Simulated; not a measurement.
**Charge transition levels of an added N started as a split pair with a N atom in β-Si3N4 (first site at 0.700, 0.670, 0.417 in fractions of the cell)**

Supercell of 43 atoms (a = 7.625 Å, b = 7.625 Å, c = 8.731 Å, α = 90.00°, β = 90.00°, γ = 120.00°), the single k point (¼, ¼, ¼) without its symmetry partners, the program with PAW and plane waves, without spin–orbit coupling. Each charge state was relaxed with PBEsol; other functionals are single points on PBEsol atoms; where several starts ran, each row takes the lowest. The valence top and gap of the host come from its small cell on a dense mesh, with the band extrema sought between the mesh points, lined up by the mean potential. Energies hold the monopole and alignment terms (assumed dielectric constant 8) and put the Fermi level at the host's valence top.

PBEsol (host gap 4.19 eV):

```csv
charge,energy less that of q = +1 (eV),moment (μB),nearest atoms to the placed atom or the middle of the vacant sites (Å)
+1,0.000,0 (no spin),"N 1.24, Si 1.69, Si 1.80, N 2.46"
0,0.638,1.0,"N 1.34, Si 1.67, Si 1.79, N 2.39"
−1,1.685,0 (no spin),"N 1.53, Si 1.68, Si 1.77, Si 2.24"
−2,4.973,1.0,"Si 1.79, Si 1.79, Si 1.95, N 2.08"
−3,7.336,0 (no spin),"Si 1.77, Si 1.77, Si 1.81, N 2.27"
```

(1) Where do the PBEsol transition levels lie? A level (q/q′) is [E(q′) − E(q)]/(q − q′).

HSE06 (host gap 5.76 eV):

```tsv
charge	energy less that of q = +1 (eV)	moment (μB)	nearest atoms to the placed atom or the middle of the vacant sites (Å)
+1	0.000	2.0	N 1.40, Si 2.37, Si 2.54, Si 2.54
0	1.481	1.0	N 1.34, Si 1.67, Si 1.79, N 2.39
−1	3.474	0 (no spin)	N 1.53, Si 1.68, Si 1.77, Si 2.24
−3	11.266	0 (no spin)	Si 1.77, Si 1.77, Si 1.81, N 2.27
```

(2) Where do the HSE06 transition levels lie? A level (q/q′) is [E(q′) − E(q)]/(q − q′).

r²SCAN (host gap 4.98 eV):

```tsv
charge	energy less that of q = +1 (eV)	moment (μB)	nearest atoms to the placed atom or the middle of the vacant sites (Å)
+1	0.000	0 (no spin)	N 1.24, Si 1.69, Si 1.80, N 2.46
0	0.655	1.0	N 1.34, Si 1.67, Si 1.79, N 2.39
−1	2.016	0 (no spin)	N 1.53, Si 1.68, Si 1.77, Si 2.24
−2	5.745	1.0	Si 1.79, Si 1.79, Si 1.95, N 2.08
```

(3) Where do the r²SCAN transition levels lie? A level (q/q′) is [E(q′) − E(q)]/(q − q′).

Semilocal functionals tend to spread a hole or an electron that a hybrid traps, and a hybrid on PBEsol atoms lacks the distortion that traps it.

Each state relaxed from few starts and may have missed a lower structure; the structure can change with the charge, also beyond the atoms listed.

The alignment term reaches 0.64 eV here, and the levels are uncertain by a good part of that.

## Answers

(1) Among the charges computed, from the valence top: (+1/0) at 0.64 eV; (0/−1) at 1.05 eV; (−1/−3) at 2.83 eV. The state −2 is never the lowest among those computed.

(2) Among the charges computed, from the valence top: (+1/0) at 1.48 eV; (0/−1) at 1.99 eV; (−1/−3) at 3.90 eV, across charges that are missing here (it is a level only if those are never the lowest).

(3) Among the charges computed, from the valence top: (+1/0) at 0.65 eV; (0/−1) at 1.36 eV; (−1/−2) at 3.73 eV.

Wall-clock times, where recorded: PBEsol single point (4 runs, 2 to 42 atoms), 2.1 to 6.9 s each on 7 to 8 threads, plus one NVIDIA GB300 GPU for one of the runs; r2SCAN single point (8 runs, 2 to 43 atoms), 2.2 to 15 s each on 2 to 8 threads, plus one NVIDIA GB300 GPU for 4 of the runs; PBEsol relaxation (5 runs, 43 atoms), 11 to 17 s each on 7 to 8 threads, plus one NVIDIA GB300 GPU for 4 of the runs; HSE06 single point (7 runs, 2 to 43 atoms), 11 to 76 s each on 2 to 8 threads, plus one NVIDIA GB300 GPU for 2 of the runs. They ran on 2 to 8 threads of Arm Neoverse V2 (where recorded), plus one NVIDIA GB300 GPU for 11 of the runs. Launch command of the longest: `dft run in.yaml --threads 7 --pin off --max-ram 13300MiB --runs-dir r --events-out ev --progress --plain`. This isn't a like-for-like benchmark. Some machines were shared, and the program was a development build.
